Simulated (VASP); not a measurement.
# Mg: convergence, nudged elastic band

Mg, defect, 15 atoms in the cell. PBE, nudged elastic band; PAW potentials Mg (PBE set). VASP 6.6.1.

Wanted: barrier within 0.02 eV.

Path: a Mg atom hops into a neighbouring Mg vacancy.

The series start from Moving images: 3; Force threshold EDIFFG (eV/Å): -0.05; Optimiser of the band: quasi-Newton, POTIM 0.3; Spring constant SPRING: -5; First guess of the path: IDPP. Each series keeps the choices made before it, and each single choice may use up half of a tolerance. Times cover all steps of a run.

## Moving images

| Moving images | Barrier (eV) |
|---|---|
| 1 | 0.357 |
| 3 | 0.357 |
| 5 (reference) | 0.357 |

Chosen: 1, the loosest value from which every tighter one stays within half of the tolerance.

## Force threshold EDIFFG (eV/Å)

| Force threshold EDIFFG (eV/Å) | Barrier (eV) | Time (s) |
|---|---|---|
| -0.3 | 0.424 | 57 |
| -0.1 | 0.373 | 102 |
| -0.05 | 0.357 | 139 |
| -0.02 (reference) | 0.356 | 221 |

Chosen: -0.05.

## Optimiser of the band

| Optimiser of the band | Barrier (eV) | Time (s) |
|---|---|---|
| quasi-Newton, POTIM 0.3 | 0.357 | 139 |
| quasi-Newton, POTIM 0.5 | 0.357 | 118 |
| quasi-Newton, POTIM 0.3, 2 steps kept | 0.358 | 121 |
| velocity quench, POTIM 0.1 | 0.363 | 100 |
| damped dynamics, POTIM 0.2, SMASS 0.8 | 0.365 | 222 |
| damped dynamics, POTIM 0.1, SMASS 2 (steepest descent) | no result | 575 |

Chosen: velocity quench, POTIM 0.1; it saves 39.2 s of 139.

## Spring constant SPRING

| Spring constant SPRING | Barrier (eV) | Time (s) |
|---|---|---|
| -5 | 0.363 | 100 |
| -1 | 0.363 | 100 |
| -15 | 0.363 | 101 |
| 0 | 0.363 | 101 |

Chosen: -5; no other choice that stays within half of the tolerance saves 30 % of the time.

## First guess of the path

| First guess of the path | Barrier (eV) | Time (s) |
|---|---|---|
| IDPP | 0.363 | 100 |
| linear | 0.363 | 96 |

Chosen: IDPP.

## All choices together

| Input | Barrier (eV) |
|---|---|
| conjugate gradient (naive) | 0.357 |
| chosen settings | 0.363 |
| reference settings throughout | 0.356 |

The tolerance is met.

## The input

INCAR.step1:
```
SYSTEM = Mg
ALGO = Normal ; EDIFF = 1E-6
EDIFFG = -0.02 ; ENCUT = 200
IBRION = 2 ; ISIF = 2
ISMEAR = 1 ; KPAR = 3
LASPH = .TRUE. ; LCHARG = .FALSE.
LREAL = .FALSE. ; LWAVE = .FALSE.
NELM = 100 ; NSW = 100
POTIM = 0.5 ; PREC = Normal
SIGMA = 0.1
```

INCAR.step3, as INCAR.step1 but for:
```
- EDIFFG = -0.02
- IBRION = 2
- ISIF = 2
- KPAR = 3
- POTIM = 0.5
+ EDIFFG = -0.05
+ IBRION = 3
+ IMAGES = 1
+ POTIM = 0.1
+ SPRING = -5
```

KPOINTS:
```
k-points
0
Gamma
  4 4 2
```

00/POSCAR:
```
Mg
1.0
    6.4186000000      0.0000000000      0.0000000000
   -3.2093000000      5.5586706568      0.0000000000
    0.0000000000      0.0000000000     10.4206000000
Mg
15
Direct
    0.3333333334      0.1666666666      0.8750000000
    0.3351871481      0.6675935739      0.3750000000
    0.3321900694      0.6660950346      0.8750000000
    0.8324064261      0.1648128519      0.3750000000
    0.8339049654      0.1678099306      0.8750000000
    0.8324064261      0.6675935739      0.3750000000
    0.8339049654      0.6660950346      0.8750000000
    0.1675034537      0.3324965463      0.1252577357
    0.1675034537      0.3324965463      0.6247422643
    0.1675034538      0.8350069076      0.1252577357
    0.1675034538      0.8350069076      0.6247422643
    0.6649930924      0.3324965463      0.1252577357
    0.6649930924      0.3324965463      0.6247422643
    0.6666666666      0.8333333334      0.1254611617
    0.6666666666      0.8333333334      0.6245388383
```

01/POSCAR:
```
Mg
1.0
    6.4186000000      0.0000000000      0.0000000000
   -3.2093000000      5.5586706568      0.0000000000
    0.0000000000      0.0000000000     10.4206000000
Mg
15
Direct
    0.3273593884      0.1726406116      0.8667955379
    0.3282862957      0.6718488969      0.3665377954
    0.3267877564      0.6710996272      0.8667955379
    0.8281511031      0.1717137043      0.3665377954
    0.8289003728      0.1732122436      0.8667955379
    0.8273143242      0.6726856758      0.3664360804
    0.8280635938      0.6719364062      0.8668972529
    0.2444444485      0.2555555515      0.2416666633
    0.1615295046      0.3384704954      0.6165377988
    0.1606025906      0.8392622190      0.1167955345
    0.1621011381      0.8400114927      0.6165377988
    0.6607377810      0.3393974095      0.1167955345
    0.6599885073      0.3378988620      0.6165377988
    0.6615745681      0.8384254319      0.1168972475
    0.6608252943      0.8391747057      0.6164360858
```

02/POSCAR:
```
Mg
1.0
    6.4186000000      0.0000000000      0.0000000000
   -3.2093000000      5.5586706568      0.0000000000
    0.0000000000      0.0000000000     10.4206000000
Mg
15
Direct
    0.3213854434      0.1786145567      0.8585910758
    0.3213854434      0.6761042199      0.3580755908
    0.3213854434      0.6761042199      0.8585910758
    0.8238957801      0.1786145567      0.3580755908
    0.8238957801      0.1786145567      0.8585910758
    0.8222222223      0.6777777777      0.3578721609
    0.8222222223      0.6777777777      0.8587945058
    0.3213854433      0.1786145567      0.3580755908
    0.1555555555      0.3444444445      0.6083333333
    0.1537017275      0.8435175305      0.1083333333
    0.1566988224      0.8450160779      0.6083333333
    0.6564824696      0.3462982726      0.1083333333
    0.6549839221      0.3433011777      0.6083333333
    0.6564824696      0.8435175305      0.1083333333
    0.6549839221      0.8450160779      0.6083333333
```

POSCAR.step1:
```
Mg
1.0
    6.4186000000      0.0000000000      0.0000000000
   -3.2093000000      5.5586706568      0.0000000000
    0.0000000000      0.0000000000     10.4206000000
Mg
15
Direct
    0.3333333334      0.1666666666      0.8750000000
    0.3333333334      0.6666666666      0.3750000000
    0.3333333334      0.6666666666      0.8750000000
    0.8333333334      0.1666666666      0.3750000000
    0.8333333334      0.1666666666      0.8750000000
    0.8333333334      0.6666666666      0.3750000000
    0.8333333334      0.6666666666      0.8750000000
    0.1666666666      0.3333333334      0.1250000000
    0.1666666666      0.3333333334      0.6250000000
    0.1666666667      0.8333333334      0.1250000000
    0.1666666667      0.8333333334      0.6250000000
    0.6666666666      0.3333333334      0.1250000000
    0.6666666666      0.3333333334      0.6250000000
    0.6666666666      0.8333333334      0.1250000000
    0.6666666666      0.8333333334      0.6250000000
```

POSCAR.step2:
```
Mg
1.0
    6.4186000000      0.0000000000      0.0000000000
   -3.2093000000      5.5586706568      0.0000000000
    0.0000000000      0.0000000000     10.4206000000
Mg
15
Direct
    0.3333333334      0.1666666666      0.8750000000
    0.3333333334      0.6666666666      0.3750000000
    0.3333333334      0.6666666666      0.8750000000
    0.8333333334      0.1666666666      0.3750000000
    0.8333333334      0.1666666666      0.8750000000
    0.8333333334      0.6666666666      0.3750000000
    0.8333333334      0.6666666666      0.8750000000
    0.3333333333      0.1666666666      0.3750000000
    0.1666666666      0.3333333334      0.6250000000
    0.1666666667      0.8333333334      0.1250000000
    0.1666666667      0.8333333334      0.6250000000
    0.6666666666      0.3333333334      0.1250000000
    0.6666666666      0.3333333334      0.6250000000
    0.6666666666      0.8333333334      0.1250000000
    0.6666666666      0.8333333334      0.6250000000
```

Commands (each step's output is kept before the next begins):
```
cat potpaw_PBE.64/Mg/POTCAR > POTCAR
cp INCAR.step1 INCAR
cp POSCAR.step1 POSCAR
mpirun -np 3 vasp_std > vasp.out
cp POSCAR.step2 POSCAR
mpirun -np 3 vasp_std > vasp.out
# 00 and 02 hold the relaxed ends, the second shifted as a whole so that the mean position stays; the images between are interpolated (pair-distance (IDPP))
cp INCAR.step3 INCAR
mpirun -np 1 vasp_std > vasp.out
```

The naive input happens to agree within the tolerance here, in 124 s.

Limits: the cell holds 15 atoms, so the vacancy or interstitial meets its own images and the barrier isn't that of a lone defect; the middle image stays on the straight, symmetric line between the sites; a way around it wasn't tried; a single image in the middle can't show two humps with a dip between them, and says nothing of the springs.

The chosen input took VASP 6.6.1 100 s on 3 cores (Intel Xeon 6975P-C (Granite Rapids)), a shared host.
